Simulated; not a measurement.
A strain series on AgI (zincblende): xy shear, engineering strain (angle)

Zincblende AgI, relaxed with r2SCAN, then strained (xy shear, engineering strain (angle); angles, axes as in the cell below) with the atoms relaxed again within the symmetry that is left. It is cubic, F-43m (No. 216); a = 6.577 Å in the conventional setting, 35.57 Å³ an atom. Ag has 4 I at 2.85 Å; I has 4 Ag at 2.85 Å. The values are computed, spin-unpolarised, and not measurements.

```
Ag I
1.0
     0.00000    3.28857    3.28857
     3.28857    0.00000    3.28857
     3.28857    3.28857    0.00000
Ag I
1 1
Cartesian
  0.0000 0.0000 0.0000
  1.6443 1.6443 1.6443
```

Gaps are the least over each mesh (PBE 6×6×6, r2SCAN 6×6×6, HSE06 4×4×4 when unstrained) and the special points, which keep their unstrained names; stress is the change from the unstrained cell, compression positive.

| strain (%) | gap, PBE (eV) | gap, r2SCAN (eV) | gap, HSE06 (eV) | edges, HSE06 | xy stress, r2SCAN (GPa) | energy rise, r2SCAN (meV/atom) |
| --- | --- | --- | --- | --- | --- | --- |
| -4.0 | 1.321 | 1.803 | 2.480 | Γ | +0.31 | 1.4 |
| 0.0 | 1.341 | 1.823 | 2.506 | Γ | 0.00 | 0.0 |
| +1.65 | 1.333 | 1.816 | 2.496 | Γ | -0.13 | 0.2 |
| +3.06 | 1.326 | 1.808 | 2.487 | Γ | -0.24 | 0.8 |
| +5.64 | 1.309 | 1.792 | 2.465 | Γ | -0.45 | 2.7 |

Spin-orbit coupling is left out, which matters wherever the heavy atoms make up the band edges.

The meshes of the hybrids are coarse, so their gaps aren't converged to the digits shown.

Wall times with 2 atoms in the input: PBE single point (5 runs), 2 to 8.1 s each; r2SCAN single point (5 runs), 4.6 to 19 s each; HSE06 single point (5 runs), 19 to 84 s each. They ran on 2 to 4 threads of Arm Neoverse N1 (where recorded). Launch command of the longest: `dft run input.yaml --threads 2 --pin off --max-ram 2211MiB --backend cpu --events-out ev --progress --plain --runs-dir out`. This isn't a like-for-like benchmark. Some hosts were shared, and the program was a development build.
